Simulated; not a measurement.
The cell below belongs to a search over invented structures; it isn't taken from experiment.

Input and command of a plane-wave DFT calculation:

```yaml
crystal:
  lattice:
    - [-3.11593638, 3.11593638, 4.39108872]
    - [3.11593638, -3.11593638, 4.39108872]
    - [3.11593638, 3.11593638, -4.39108872]
  atoms:
    - { symbol: Yb, position: [0.75, 0.25, 0.5] }
    - { symbol: Yb, position: [0.25, 0.75, 0.5] }
    - { symbol: Si, position: [0.5, 0.5, 0.5] }
    - { symbol: Si, position: [0.0, 0.0, 0.5] }
    - { symbol: Si, position: [0.5, 0.0, 0.0] }
    - { symbol: Si, position: [0.0, 0.5, 0.0] }
    - { symbol: Os, position: [0.17390277, 0.17390277, 0.0] }
    - { symbol: Os, position: [0.82609723, 0.82609723, 0.0] }
    - { symbol: Os, position: [0.40679391, 0.40679391, 0.0] }
    - { symbol: Os, position: [0.59320609, 0.59320609, 0.0] }
basis:
  ecutwfc: 420
kpoints:
  mp_grid: { grid: [4, 4, 4] }
hamiltonian:
  xc: pbe
scf:
  occupations: { method: gaussian, width: 0.2 }
  lower_state_search: "off"
output:
  forces: true
  stress: true
  eigenvalues: true
relax:
  adjacent_minimum: "off"
  f_tol: 0.08
  max_steps: 16
  cell: { stress_tol: 0.8 }
```

```bash
dft run input.yaml --threads 1 --pin off --max-ram 2560MiB --backend cpu --events-out ev --progress --plain --runs-dir out
```

Processor: Intel(R) Xeon(R) 6975P-C (Granite Rapids), 1 thread, on a host shared with other jobs.

Estimate time, memory and problem size.

About 63 s, peak memory 0.66 GiB. It solves 77 bands at 13 k points (after reduction by symmetry) with about 4443 plane waves (on the last cell), in 83 SCF iterations over 7 ionic steps.
